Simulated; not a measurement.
# YAs: LDA, GGA and meta-GGA on one cell

How much do pressure and electronic structure of YAs hang on the functional? The cell is held and solved under LDA, PBEsol, r²SCAN. Some runs scale the volume too.

Computed with an electronic-structure code (DFT, scalar-relativistic, functionals as named in each step, unless a step's input says otherwise).

1 further run of the same task is left out (set aside as unsound or not needed).

## 1. Starting point

Symmetry: Fm-3m, No. 225, cubic system. The conventional cell has a = 5.826 Å, b = 5.826 Å, c = 5.826 Å, α = 90.00°, β = 90.00°, γ = 90.00°. Y (site symmetry m-3m) is surrounded by 6 As at 2.91 Å. As (site symmetry m-3m) is surrounded by 6 Y at 2.91 Å.

Structure file:

```
CELL_PARAMETERS angstrom
0.00000 2.91284 2.91284
2.91284 0.00000 2.91284
2.91284 2.91284 0.00000
ATOMIC_POSITIONS crystal
Y 0.00000 0.00000 0.00000
As 0.50000 0.50000 0.50000
```

Atoms are numbered in the order of the input: Y1, As2.

## 2. LDA, LAPW

input.yaml reads:

```yaml
crystal:
  lattice:
    - [0.0, 2.9128388846, 2.9128388846]
    - [2.9128388846, 0.0, 2.9128388846]
    - [2.9128388846, 2.9128388846, 0.0]
  atoms:
    - { symbol: "Y", position: [0.0, 0.0, 0.0] }
    - { symbol: As, position: [0.5, 0.5, 0.5] }
kpoints:
  mp_grid: { grid: [11, 11, 11] }
  band_path:
    path:
      - [0.0, 0.0, 0.0]
      - [0.5, 0.0, 0.5]
      - [0.625, 0.25, 0.625]
      - [0.375, 0.375, 0.75]
      - [0.0, 0.0, 0.0]
      - [0.5, 0.5, 0.5]
      - [0.5, 0.25, 0.75]
      - [0.5, 0.0, 0.5]
    npoints: 5
scf:
  occupations: { method: fermi_dirac, width: 0.05 }
hamiltonian:
  xc: lda
  pseudopotentials: { kind: all_electron, lapw: { basis_error: 0.0005 } }
output:
  forces: true
  stress: true
  eigenvalues: true
```

The run is started by

```bash
$ dft run input.yaml --threads 1 --pin off --max-ram 2048MiB --backend cpu --events-out ev --progress --plain --runs-dir out
```

The program printed, shortened:

```text
LAPW: plane waves up to 7.431 Å⁻¹, error target 5.0e-4 eV per atom; small_component_spin mean_spin; As in spheres of 1.456 Å, 23 of its electrons in bands, Dirac shells []; Y in spheres of 1.457 Å, 27 of its electrons in bands, Dirac shells []
[...]
Pseudopotentials: kind: all_electron
Pseudopotential: Y, LAPW, valence charge 27, Koelling and Harmon's equation, gaussian nucleus
Pseudopotential: As, LAPW, valence charge 23, Koelling and Harmon's equation, gaussian nucleus
Functional definition: SPW92
[...]
Crystal: 2 atoms, lattice volume = 49.429 Å³
Basis set: ecut = 210.4085911407286 eV, 331 PW (Γ), exchange–correlation at level 2
Bands: 30, of which v1, the nominal top of the filled ones, is band 25 counted from 1 (24 counted from 0)
Symmetry: 48 space group operations
Space group: Fm-3m (ITA 225), of the structure as read, at distance tolerance 3.7e-5 Å
k-points: 56 of 1331
[...]
SCF iter   1: F=—  HF=-153461.459042 eV  |F-HF|=—  |Δ(HF+E_count)|=         —  Δρ=3.18e-2  dr2=1.04e0  ethr=2.08e-3  ⟨swp⟩=2.0  Hψ=9993  notcnv=0
[...]
the basis was enlarged: its passes take 145.5 KiB over the memory plan, 1 of 1 planned eigensolver slots
[...]
SCF iter   7: F=-153461.118580 eV  HF=-153461.118580 eV  |F-HF|=2.03e-8  |Δ(HF+E_count)|=   1.26e-7  Δρ=6.25e-6  dr2=3.32e-8  ethr=5.41e-10  ⟨swp⟩=3.0  Hψ=5214  notcnv=0
[...]
NSCF: frozen V_eff on 36 k-points
SCF converged after 7 iterations
Free energy (F): -153461.118580 eV
[...]
E sigma→0 (E₀):  -153461.117425 eV
Entropy (-TS):   -0.002309 eV (-1.154 meV/atom)
Fermi energy:    11.454269 eV
[...]
--- Forces (eV/Å), atoms counted from 1 ---
  atom   1  Y     -0.00000000    -0.00000000     0.00000000
  atom   2  As     0.00000000    -0.00000000     0.00000000
[...]
--- Stress (GPa, compression-positive) ---
       -5.133104      -0.000000       0.000000
       -0.000000      -5.133104       0.000000
        0.000000       0.000000      -5.133104
  P = ⅓ Tr σ = -5.1331 GPa (-51.331 kbar)
--- Band table (eV; the first three rows and the last of 56) ---
[...]
```

Run time: 16 s. Hardware: 1 thread, shared host.

In short: pressure -5.13 GPa; no gap.

## 3. LDA, PAW

input.yaml: that of step 2 with these lines changed.

```diff
@@ -25,3 +25,3 @@
   xc: lda
-  pseudopotentials: { kind: all_electron, lapw: { basis_error: 0.0005 } }
+  pseudopotentials: { kind: paw }
 output:
@@ -30 +30,2 @@
   eigenvalues: true
+  efg: { contact_densities: true }
```

The run is started by

```bash
$ dft run input.yaml --threads 1 --pin off --max-ram 2048MiB --backend cpu --events-out ev --progress --plain --runs-dir out
```

The program printed, shortened:

```text
Y: output.efg is read without spin–orbit coupling, which moves field gradients at and beside such atoms by some per cent and up to a factor of two; PAW files take it under magnetization.noncollinear and magnetization.spin_orbit
[...]
Pseudopotentials: kind: paw
Pseudopotential: Y, paw, valence charge 11, recommended cutoff 420 eV (normal)
Pseudopotential: As, paw, valence charge 15, recommended cutoff 420 eV (normal)
[... 1 set-up line as earlier in the session ...]
[...]
Crystal: 2 atoms, lattice volume = 49.429 Å³
Basis set: ecut = 420 eV, 941 PW (Γ)
Bands: 17, of which v1, the nominal top of the filled ones, is band 13 counted from 1 (12 counted from 0)
[... 2 set-up lines as earlier in the session ...]
k-points: 56 of 1331
[...]
  atom   1  Y     -0.00000000     0.00000000    -0.00000000
  atom   2  As     0.00000000    -0.00000000    -0.00000000
[...]
--- Stress (GPa, compression-positive) ---
       -5.139694       0.000000       0.000000
       -0.000000      -5.139694       0.000000
        0.000000       0.000000      -5.139694
  P = ⅓ Tr σ = -5.1397 GPa (-51.397 kbar)
--- PAW observables at the nuclei: V_zz in 10²¹ V/m², potentials from the cell's mean, atoms counted from 1 ---
  atom   1  Y  V_zz =    +0.000000   η = 0.0000   by run symmetry: forbidden
            electrostatic potential = -5715.702363 V   contact ρ = 441923.375986 e/Å³
  atom   2  As V_zz =    -0.000000   η = 0.0000   by run symmetry: forbidden
            electrostatic potential = -4517.557390 V   contact ρ = 234344.438653 e/Å³
--- Band table (eV; the first three rows and the last of 56) ---
  k-point 0: bands = ["-32.1484", "-24.3617", "-24.3617", "-24.3472", "-24.3472", "-24.3472", "-12.1306", "-12.1306", "-12.1306", "-0.7841", "10.6563", "10.6563", "10.6563", "11.5087", "11.5087", "11.5087", "12.2907"]
[...]
```

Wall time 5.7 s (1 thread, shared host).

In short: pressure -5.14 GPa; no gap.

## 4. LDA, LAPW, volume × 0.96

input.yaml reads:

```yaml
crystal:
  lattice:
    - [0.0, 2.8734713711, 2.8734713711]
    - [2.8734713711, 0.0, 2.8734713711]
    - [2.8734713711, 2.8734713711, 0.0]
  atoms:
    - { symbol: "Y", position: [0.0, 0.0, 0.0] }
    - { symbol: As, position: [0.5, 0.5, 0.5] }
kpoints:
  mp_grid: { grid: [11, 11, 11] }
scf:
  occupations: { method: fermi_dirac, width: 0.05 }
hamiltonian:
  xc: lda
  pseudopotentials: { kind: all_electron, lapw: { basis_error: 0.0005 } }
output:
  forces: true
  stress: true
  eigenvalues: true
```

The run is started by

```bash
$ dft run input.yaml --threads 1 --pin off --max-ram 2048MiB --backend cpu --events-out ev --progress --plain --runs-dir out
```

The program printed, shortened:

```text
LAPW: plane waves up to 7.549 Å⁻¹, error target 5.0e-4 eV per atom; small_component_spin mean_spin; As in spheres of 1.439 Å, 23 of its electrons in bands, Dirac shells []; Y in spheres of 1.434 Å, 29 of its electrons in bands, Dirac shells []
[...]
[... 1 set-up line as earlier in the session ...]
Pseudopotential: Y, LAPW, valence charge 29, Koelling and Harmon's equation, gaussian nucleus
[... 2 set-up lines as earlier in the session ...]
[...]
Crystal: 2 atoms, lattice volume = 47.452 Å³
Basis set: ecut = 217.13067109910534 eV, 331 PW (Γ), exchange–correlation at level 2
Bands: 32, of which v1, the nominal top of the filled ones, is band 26 counted from 1 (25 counted from 0)
[... 1 set-up line as earlier in the session ...]
Space group: Fm-3m (ITA 225), of the structure as read, at distance tolerance 3.6e-5 Å
k-points: 56 of 1331
[...]
SCF iter   1: F=—  HF=-153461.473687 eV  |F-HF|=—  |Δ(HF+E_count)|=         —  Δρ=3.16e-2  dr2=9.58e-1  ethr=1.84e-3  ⟨swp⟩=2.0  Hψ=10686  notcnv=0
[...]
the basis was enlarged: its passes take 102.4 KiB over the memory plan, 1 of 1 planned eigensolver slots
[...]
SCF iter   7: F=-153461.164313 eV  HF=-153461.164313 eV  |F-HF|=1.34e-8  |Δ(HF+E_count)|=   1.53e-7  Δρ=5.66e-6  dr2=2.54e-8  ethr=5.73e-10  ⟨swp⟩=2.8  Hψ=5434  notcnv=0
[...]
SCF converged after 7 iterations
Free energy (F): -153461.164313 eV
[...]
E sigma→0 (E₀):  -153461.162995 eV
Entropy (-TS):   -0.002636 eV (-1.318 meV/atom)
Fermi energy:    12.036566 eV
[...]
--- Forces (eV/Å), atoms counted from 1 ---
  atom   1  Y      0.00000000    -0.00000000     0.00000000
  atom   2  As     0.00000000     0.00000000     0.00000000
[...]
--- Stress (GPa, compression-positive) ---
       -2.173173      -0.000000      -0.000000
       -0.000000      -2.173173       0.000000
       -0.000000       0.000000      -2.173173
  P = ⅓ Tr σ = -2.1732 GPa (-21.732 kbar)
--- Band table (eV; the first three rows and the last of 56) ---
[...]
```

It took 14 s on 1 thread, shared host.

In short: pressure -2.17 GPa; no gap.

## 5. LDA, PAW, volume × 0.96

input.yaml: that of step 4 with these lines changed.

```diff
@@ -14,3 +14,3 @@
   xc: lda
-  pseudopotentials: { kind: all_electron, lapw: { basis_error: 0.0005 } }
+  pseudopotentials: { kind: paw }
 output:
@@ -19 +19,2 @@
   eigenvalues: true
+  efg: { contact_densities: true }
```

The run is started by

```bash
$ dft run input.yaml --threads 1 --pin off --max-ram 2048MiB --backend cpu --events-out ev --progress --plain --runs-dir out
```

The program printed, shortened:

```text
Y: output.efg is read without spin–orbit coupling, which moves field gradients at and beside such atoms by some per cent and up to a factor of two; PAW files take it under magnetization.noncollinear and magnetization.spin_orbit
[...]
[... 4 set-up lines as earlier in the session ...]
[...]
Crystal: 2 atoms, lattice volume = 47.452 Å³
Basis set: ecut = 420 eV, 941 PW (Γ)
Bands: 17, of which v1, the nominal top of the filled ones, is band 13 counted from 1 (12 counted from 0)
[... 2 set-up lines as earlier in the session ...]
k-points: 56 of 1331
[...]
  atom   1  Y     -0.00000000    -0.00000000    -0.00000000
  atom   2  As     0.00000000    -0.00000000    -0.00000000
[...]
--- Stress (GPa, compression-positive) ---
       -2.180370      -0.000000       0.000000
       -0.000000      -2.180370      -0.000000
       -0.000000      -0.000000      -2.180370
  P = ⅓ Tr σ = -2.1804 GPa (-21.804 kbar)
--- PAW observables at the nuclei: V_zz in 10²¹ V/m², potentials from the cell's mean, atoms counted from 1 ---
  atom   1  Y  V_zz =    +0.000000   η = 0.0000   by run symmetry: forbidden
            electrostatic potential = -5716.526041 V   contact ρ = 441923.391878 e/Å³
  atom   2  As V_zz =    +0.000000   η = 0.0000   by run symmetry: forbidden
            electrostatic potential = -4518.162555 V   contact ρ = 234344.178408 e/Å³
--- Band table (eV; the first three rows and the last of 56) ---
  k-point 0: bands = ["-31.4461", "-23.8363", "-23.8363", "-23.8202", "-23.8202", "-23.8202", "-11.4400", "-11.4400", "-11.4400", "-0.3920", "11.2431", "11.2431", "11.2431", "12.0476", "12.0476", "12.0476", "12.8867"]
[...]
```

It took 4.4 s on 1 thread, shared host.

This run gives: pressure -2.18 GPa; no gap.

## 6. PBEsol, LAPW

input.yaml reads:

```yaml
crystal:
  lattice:
    - [0.0, 2.9128388846, 2.9128388846]
    - [2.9128388846, 0.0, 2.9128388846]
    - [2.9128388846, 2.9128388846, 0.0]
  atoms:
    - { symbol: "Y", position: [0.0, 0.0, 0.0] }
    - { symbol: As, position: [0.5, 0.5, 0.5] }
kpoints:
  mp_grid: { grid: [11, 11, 11] }
  band_path:
    path:
      - [0.0, 0.0, 0.0]
      - [0.5, 0.0, 0.5]
      - [0.625, 0.25, 0.625]
      - [0.375, 0.375, 0.75]
      - [0.0, 0.0, 0.0]
      - [0.5, 0.5, 0.5]
      - [0.5, 0.25, 0.75]
      - [0.5, 0.0, 0.5]
    npoints: 5
scf:
  occupations: { method: fermi_dirac, width: 0.05 }
hamiltonian:
  xc: pbesol
  pseudopotentials: { kind: all_electron, lapw: { basis_error: 0.0005 } }
output:
  forces: true
  stress: true
  eigenvalues: true
```

The run is started by

```bash
$ dft run input.yaml --threads 1 --pin off --max-ram 2048MiB --backend cpu --events-out ev --progress --plain --runs-dir out
```

The program printed, shortened:

```text
LAPW: plane waves up to 7.452 Å⁻¹, error target 5.0e-4 eV per atom; small_component_spin mean_spin; As in spheres of 1.452 Å, 23 of its electrons in bands, Dirac shells []; Y in spheres of 1.460 Å, 27 of its electrons in bands, Dirac shells []
[...]
[... 3 set-up lines as earlier in the session ...]
Functional definition: PBEsol
[...]
Crystal: 2 atoms, lattice volume = 49.429 Å³
Basis set: ecut = 211.564372574233 eV, 331 PW (Γ), exchange–correlation at level 2
Bands: 30, of which v1, the nominal top of the filled ones, is band 25 counted from 1 (24 counted from 0)
[... 2 set-up lines as earlier in the session ...]
k-points: 56 of 1331
[...]
the basis was enlarged: its passes take 185.7 KiB over the memory plan, 1 of 1 planned eigensolver slots
[...]
SCF iter   7: F=-153549.736100 eV  HF=-153549.736100 eV  |F-HF|=1.18e-8  |Δ(HF+E_count)|=   5.19e-7  Δρ=6.29e-6  dr2=3.06e-8  ethr=8.82e-10  ⟨swp⟩=2.9  Hψ=5177  notcnv=0
[...]
NSCF: frozen V_eff on 36 k-points
SCF converged after 7 iterations
Free energy (F): -153549.736100 eV
[...]
E sigma→0 (E₀):  -153549.734947 eV
Entropy (-TS):   -0.002305 eV (-1.153 meV/atom)
Fermi energy:    11.608270 eV
[...]
--- Forces (eV/Å), atoms counted from 1 ---
  atom   1  Y     -0.00000000     0.00000000    -0.00000000
  atom   2  As     0.00000000    -0.00000000    -0.00000000
[...]
--- Stress (GPa, compression-positive) ---
       -3.039745       0.000000      -0.000000
        0.000000      -3.039745       0.000000
       -0.000000       0.000000      -3.039745
  P = ⅓ Tr σ = -3.0397 GPa (-30.397 kbar)
--- Band table (eV; the first three rows and the last of 56) ---
[...]
```

Run time: 17 s. Hardware: 1 thread, shared host.

Result: pressure -3.04 GPa; no gap.

## 7. PBEsol, PAW

input.yaml: that of step 6 with these lines changed.

```diff
@@ -25,3 +25,3 @@
   xc: pbesol
-  pseudopotentials: { kind: all_electron, lapw: { basis_error: 0.0005 } }
+  pseudopotentials: { kind: paw }
 output:
@@ -30 +30,2 @@
   eigenvalues: true
+  efg: { contact_densities: true }
```

The run is started by

```bash
$ dft run input.yaml --threads 1 --pin off --max-ram 2048MiB --backend cpu --events-out ev --progress --plain --runs-dir out
```

The program printed, shortened:

```text
Y: output.efg is read without spin–orbit coupling, which moves field gradients at and beside such atoms by some per cent and up to a factor of two; PAW files take it under magnetization.noncollinear and magnetization.spin_orbit
[...]
[... 4 set-up lines as earlier in the session ...]
[...]
Crystal: 2 atoms, lattice volume = 49.429 Å³
Basis set: ecut = 420 eV, 941 PW (Γ), exchange–correlation on 60×60×60 points (8 copies of the dense FFT grid, shifted against one another)
Bands: 17, of which v1, the nominal top of the filled ones, is band 13 counted from 1 (12 counted from 0)
[... 2 set-up lines as earlier in the session ...]
k-points: 56 of 1331
[...]
  atom   1  Y     -0.00000000     0.00000000     0.00000000
  atom   2  As     0.00000000    -0.00000000    -0.00000000
[...]
--- Stress (GPa, compression-positive) ---
       -3.043761       0.000000       0.000000
        0.000000      -3.043761      -0.000000
        0.000000       0.000000      -3.043761
  P = ⅓ Tr σ = -3.0438 GPa (-30.438 kbar)
--- PAW observables at the nuclei: V_zz in 10²¹ V/m², potentials from the cell's mean, atoms counted from 1 ---
  atom   1  Y  V_zz =    -0.000000   η = 0.0000   by run symmetry: forbidden
            electrostatic potential = -5715.418819 V   contact ρ = 443146.069005 e/Å³
  atom   2  As V_zz =    -0.000000   η = 0.0000   by run symmetry: forbidden
            electrostatic potential = -4517.446537 V   contact ρ = 235046.578601 e/Å³
--- Band table (eV; the first three rows and the last of 56) ---
  k-point 0: bands = ["-32.0049", "-24.1066", "-24.1066", "-24.0923", "-24.0923", "-24.0923", "-11.9708", "-11.9708", "-11.9708", "-0.6023", "10.8115", "10.8115", "10.8115", "11.6949", "11.6949", "11.6949", "12.4622"]
[...]
```

Run time: 5.7 s. Hardware: 1 thread, shared host.

Read from it: pressure -3.04 GPa; no gap.

## 8. PBEsol, LAPW, volume × 1.04

input.yaml reads:

```yaml
crystal:
  lattice:
    - [0.0, 2.9511701078, 2.9511701078]
    - [2.9511701078, 0.0, 2.9511701078]
    - [2.9511701078, 2.9511701078, 0.0]
  atoms:
    - { symbol: "Y", position: [0.0, 0.0, 0.0] }
    - { symbol: As, position: [0.5, 0.5, 0.5] }
kpoints:
  mp_grid: { grid: [11, 11, 11] }
scf:
  occupations: { method: fermi_dirac, width: 0.05 }
hamiltonian:
  xc: pbesol
  pseudopotentials: { kind: all_electron, lapw: { basis_error: 0.0005 } }
output:
  forces: true
  stress: true
  eigenvalues: true
```

The run is started by

```bash
$ dft run input.yaml --threads 1 --pin off --max-ram 2048MiB --backend cpu --events-out ev --progress --plain --runs-dir out
```

The program printed, shortened:

```text
LAPW: plane waves up to 7.338 Å⁻¹, error target 5.0e-4 eV per atom; small_component_spin mean_spin; As in spheres of 1.468 Å, 23 of its electrons in bands, Dirac shells []; Y in spheres of 1.483 Å, 27 of its electrons in bands, Dirac shells []
[...]
[... 4 set-up lines as earlier in the session ...]
[...]
Crystal: 2 atoms, lattice volume = 51.406 Å³
Basis set: ecut = 205.16556539193073 eV, 331 PW (Γ), exchange–correlation at level 2
Bands: 30, of which v1, the nominal top of the filled ones, is band 25 counted from 1 (24 counted from 0)
[... 2 set-up lines as earlier in the session ...]
k-points: 56 of 1331
[...]
SCF iter   1: F=—  HF=-153549.992081 eV  |F-HF|=—  |Δ(HF+E_count)|=         —  Δρ=3.01e-2  dr2=1.00e0  ethr=2.00e-3  ⟨swp⟩=2.0  Hψ=9930  notcnv=0
[...]
the basis was enlarged: its passes take 185.7 KiB over the memory plan, 1 of 1 planned eigensolver slots
[...]
SCF iter  10: F=-153549.682416 eV  HF=-153549.682416 eV  |F-HF|=6.05e-9  |Δ(HF+E_count)|=   2.07e-8  Δρ=4.02e-6  dr2=1.21e-8  ethr=5.41e-10  ⟨swp⟩=2.0  Hψ=5102  notcnv=0
[...]
SCF converged after 10 iterations
Free energy (F): -153549.682416 eV
[...]
E sigma→0 (E₀):  -153549.681419 eV
Entropy (-TS):   -0.001993 eV (-0.997 meV/atom)
Fermi energy:    11.064211 eV
[...]
--- Forces (eV/Å), atoms counted from 1 ---
  atom   1  Y      0.00000000    -0.00000000     0.00000000
  atom   2  As     0.00000000    -0.00000000     0.00000000
[...]
--- Stress (GPa, compression-positive) ---
       -5.571776      -0.000000       0.000000
       -0.000000      -5.571776      -0.000000
        0.000000      -0.000000      -5.571776
  P = ⅓ Tr σ = -5.5718 GPa (-55.718 kbar)
--- Band table (eV; the first three rows and the last of 56) ---
[...]
```

Run time: 17 s. Hardware: 1 thread, shared host.

This run gives: pressure -5.57 GPa; no gap.

## 9. PBEsol, PAW, volume × 1.04

input.yaml: that of step 8 with these lines changed.

```diff
@@ -14,3 +14,3 @@
   xc: pbesol
-  pseudopotentials: { kind: all_electron, lapw: { basis_error: 0.0005 } }
+  pseudopotentials: { kind: paw }
 output:
@@ -19 +19,2 @@
   eigenvalues: true
+  efg: { contact_densities: true }
```

The run is started by

```bash
$ dft run input.yaml --threads 1 --pin off --max-ram 2048MiB --backend cpu --events-out ev --progress --plain --runs-dir out
```

The program printed, shortened:

```text
Y: output.efg is read without spin–orbit coupling, which moves field gradients at and beside such atoms by some per cent and up to a factor of two; PAW files take it under magnetization.noncollinear and magnetization.spin_orbit
[...]
[... 4 set-up lines as earlier in the session ...]
[...]
Crystal: 2 atoms, lattice volume = 51.406 Å³
Basis set: ecut = 420 eV, 965 PW (Γ), exchange–correlation on 60×60×60 points (8 copies of the dense FFT grid, shifted against one another)
Bands: 17, of which v1, the nominal top of the filled ones, is band 13 counted from 1 (12 counted from 0)
[... 2 set-up lines as earlier in the session ...]
k-points: 56 of 1331
[...]
  atom   1  Y     -0.00000000     0.00000000     0.00000000
  atom   2  As     0.00000000     0.00000000     0.00000000
[...]
--- Stress (GPa, compression-positive) ---
       -5.575973      -0.000000       0.000000
       -0.000000      -5.575973       0.000000
       -0.000000      -0.000000      -5.575973
  P = ⅓ Tr σ = -5.5760 GPa (-55.760 kbar)
--- PAW observables at the nuclei: V_zz in 10²¹ V/m², potentials from the cell's mean, atoms counted from 1 ---
  atom   1  Y  V_zz =    +0.000000   η = 0.0000   by run symmetry: forbidden
            electrostatic potential = -5714.652130 V   contact ρ = 443146.004349 e/Å³
  atom   2  As V_zz =    +0.000000   η = 0.0000   by run symmetry: forbidden
            electrostatic potential = -4516.882548 V   contact ρ = 235046.924997 e/Å³
--- Band table (eV; the first three rows and the last of 56) ---
  k-point 0: bands = ["-32.6662", "-24.5975", "-24.5975", "-24.5846", "-24.5846", "-24.5846", "-12.6202", "-12.6202", "-12.6202", "-0.9636", "10.2680", "10.2680", "10.2680", "11.1934", "11.1934", "11.1934", "11.9075"]
[...]
```

Run time: 4.8 s. Hardware: 1 thread, shared host.

This run gives: pressure -5.58 GPa; no gap.

(Part 1 of 2 ends here.)
